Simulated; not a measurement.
Structure: B₃SbN₂ as one 6-atom ordering (I-4m2) on the zincblende lattice, at its r2SCAN minimum. It is tetragonal, I-4m2 (No. 119); a = 2.644 Å, c = 16.884 Å in the conventional setting, 9.84 Å³ an atom. N is surrounded by 4 B at 1.57–1.60 Å; B is surrounded by 4 N at 1.60 Å; B is surrounded by 2 N at 1.57 Å; Sb is surrounded by 4 Sb at 2.64 Å.

The questions ask for values computed with an electronic-structure code on this geometry. (Calculated; non-magnetic; the phase may be known or hypothetical.)

**Question.** What gap does r2SCAN give, and where are the band edges?

**Answer.** With r2SCAN the bands overlap by 4.02 eV (counted from 1, band 17 peaks at Γ–X (0.14 of the way from Γ) and band 18 bottoms out at Γ–X (0.90 of the way from Γ)): no gap.

**Question.** How does the gap change from r2SCAN to PBE (14×14×14)?

**Answer.** With PBE the bands overlap by 3.90 eV (counted from 1, band 17 peaks at Γ–X (0.14 of the way from Γ) and band 18 bottoms out at Γ–X (0.90 of the way from Γ)): no gap.

**Question.** How does the gap change from r2SCAN to PBE+SOC (14×14×14)?

**Answer.** PBE+SOC gives no gap: the lowest nominally empty band dips 3.89 eV below the top of the last filled one (its bottom at Γ–X (0.90 of the way from Γ), the top at Γ–X (0.14 of the way from Γ)), so the cell is a metal or semimetal at this level. Spin-orbit coupling itself accounts for +0.01 eV.

**Question.** What do these levels agree on?

**Answer.** No level opens a gap, but no hybrid is among them, and semilocal functionals can close a real gap.

Only the levels marked +SOC include spin-orbit coupling.

Where an edge lies off the special points, it is a point of the mesh or the k point where a search put PBE's edge or least direct gap, reused for the other functionals, whose own edges may lie a little apart; PBE's own value is read along its path and can be a few hundredths of an eV high.

Run times: 5 timed runs behind this (inputs of 6 atoms) needed 11 s to 1.7 min of wall time each (median 47 s), on 4 threads of Arm Neoverse V2. Among them: PBE band structure, 11 s; r2SCAN single point, 18 s; r2SCAN relaxation, 47 s; PBE relaxation, 1.7 min. Launch command: `dft run input.yaml --threads 4 --pin off --max-ram 6451MiB --backend cpu --events-out ev --progress --plain --runs-dir out`. This isn't a like-for-like benchmark. The hosts were shared, so the times are rough. The program was a development build.
